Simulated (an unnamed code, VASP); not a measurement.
**CdSe in VASP and in the unnamed code**

```
Cd Se
1.0
     0.00000    2.68928    2.68928
     2.68928    0.00000    2.68928
     2.68928    2.68928    0.00000
Cd Se
1 1
Cartesian
  0.0000 0.0000 0.0000
  2.6893 2.6893 2.6893
```

Alike in both runs: task relaxation of cell and atoms; functional PBE; k mesh 12 × 12 × 12; occupations fermi-dirac, width 0.03 eV; no spin polarisation.

```csv
,VASP,unnamed code
version,VASP 6.6.1,unnamed code
potentials or method,"VASP PAW PBE potentials, release 64 (Cd, Se)","PAW with the unnamed code's default frozen-core files, scalar-relativistic"
plane-wave cutoff (eV),600,420
valence electrons in the cell,18,36
```

The unnamed code gave:

| Item | Value |
| --- | --- |
| relaxed volume (Å³/atom) | 23.62 |
| relaxed cell length with the largest relative difference (Å) | 4.057 |
| energy change over the relaxation (meV/atom) | -200 |

Question: What did VASP give for the same quantities?

Answer: Relaxed volume (Å³/atom): 23.72; relaxed cell length with the largest relative difference (Å): 4.064; energy change over the relaxation (meV/atom): -212.

The two sets of potentials don't hold the same shells in valence.

Caveats: the volume moved by over 15 % (VASP).

Run times:

|  | VASP | unnamed code |
| --- | --- | --- |
| wall time | not given | 11 s |
| run on | 1 core | 1 thread |
| processor | Intel Xeon Platinum 8259CL (Skylake/Cascade Lake) | not recorded |
| launch command | `mpirun -np 1 vasp_std > vasp.out` | `dft run input.yaml --threads 1 --pin off --max-ram 2048MiB --backend cpu --events-out ev --progress --plain --runs-dir out` |

Each run was timed once on a shared host, so it is rough. The unnamed code's time covers its whole relaxation, of 5 steps. The unnamed code was a development build. These times show the scale of the cost.
